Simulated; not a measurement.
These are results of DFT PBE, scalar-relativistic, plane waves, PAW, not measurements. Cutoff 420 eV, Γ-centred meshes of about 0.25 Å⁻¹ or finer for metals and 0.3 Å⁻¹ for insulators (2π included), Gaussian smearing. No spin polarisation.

A search over trial structures of Mg5O gave this relaxed cell.

```cif
data_structure
_symmetry_space_group_name_H-M 'P 1'
_symmetry_Int_Tables_number 1
_cell_length_a 3.1261
_cell_length_b 3.1261
_cell_length_c 25.8736
_cell_angle_alpha 90.000
_cell_angle_beta 90.000
_cell_angle_gamma 120.000
_cell_volume 218.98
loop_
_atom_site_label
_atom_site_type_symbol
_atom_site_fract_x
_atom_site_fract_y
_atom_site_fract_z
_atom_site_occupancy
Mg1 Mg 0.00000 0.00000 0.00000 1
Mg2 Mg 0.66667 0.33333 0.90489 1
Mg3 Mg 0.33333 0.66667 0.09511 1
Mg4 Mg 0.33333 0.66667 0.80436 1
Mg5 Mg 0.00000 0.00000 0.70283 1
Mg6 Mg 0.66667 0.33333 0.19565 1
Mg7 Mg 0.00000 0.00000 0.29717 1
Mg8 Mg 0.00000 0.00000 0.50000 1
Mg9 Mg 0.66667 0.33333 0.60173 1
Mg10 Mg 0.33333 0.66667 0.39827 1
O1 O 0.66667 0.33333 0.04688 1
O2 O 0.33333 0.66667 0.95312 1
```

Question: Is this structure dynamically stable?

Answer: As far as tested, yes. The phonons on a 3×3×1 q mesh of the computed 12-atom cell show no imaginary mode. (Phonon run: 12×12×2 k mesh, Gaussian smearing of 0.10 eV.) After random moves of the atoms it relaxes back. The optical modes at Γ run from 30 to 511 cm⁻¹. Mg on a site of symmetry -3m is surrounded by 6 O at 2.17 Å and 12 Mg at 3.05–3.13 Å; around Mg on a site of symmetry 3m lie 3 O at 2.19 Å and 12 Mg at 3.05–3.17 Å; Mg on a second site of symmetry 3m has 12 Mg at 3.13–3.19 Å; O is surrounded by 6 Mg at 2.17–2.19 Å; 3 more sites not described.

Phonons of metals hang on the k mesh and the smearing.

Wall times, where recorded: PBE cell relaxation (12 atoms), 58 s on one thread; PBE phonon run, 31 min on 3 threads. They ran on Intel Xeon 6975P-C (Granite Rapids). Launch command of the longer: `dft run input.yaml --threads 3 --pin off --max-ram 7680MiB --backend cpu --events-out ev --progress --plain --runs-dir out`. The times give a sense of scale, and aren't a controlled comparison. The hosts were shared, and the program was a development build.
